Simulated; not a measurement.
## Relaxing molybdenum (omega (AlB2-type))

The calculation used DFT, BLYP, plane waves (420 eV) with PAW, scalar-relativistic. (PAW data from PBE, frozen cores regenerated.)

k-point mesh 8×8×11, Fermi-Dirac smearing 0.1 eV, no spin polarisation. Cell and atoms relax.

Starting structure:

```
Mo
1.0
     4.44943    0.00000    0.00000
    -2.22472    3.85332    0.00000
     0.00000    0.00000    2.72750
Mo
3
Direct
  0.00000 0.00000 0.00000
  0.33333 0.66667 0.50000
  0.66667 0.33333 0.50000
```

Question: The pressure at the start is 18.0 GPa. By how much does the volume change?

Answer: From 15.59 to 16.80 Å³ per atom, 7.8 %. The final cell has a = 4.738 Å, c = 2.592 Å (c/a = 0.547).

Question: How much energy does the relaxation gain?

Answer: 164.4 meV per atom.

Path of the relaxation (the plane waves are chosen anew near the end, which can shift the energy a little):

```
step  E − E(final) (meV/atom)  V (Å³/atom)  P (GPa)  max force (eV/Å)
   0                   164.44       15.588    17.97             0.000
   1                    59.06       17.259    -5.82             0.000
   2                    22.26       17.112    -4.28             0.000
   3                     6.42       16.686     1.88             0.000
   4                     0.63       16.819    -0.39             0.000
   5                     0.49       16.791     0.02             0.000
   6                     0.49       16.792     0.00             0.000
   7                     0.00       16.792     0.06             0.000
   8                     0.00       16.797     0.00             0.000
   9                     0.00       16.797     0.00             0.000
```

The BLYP relaxation behind this (3 atoms in its input) took 22 s of wall time on 2 threads (processor not recorded). The program was a development build.
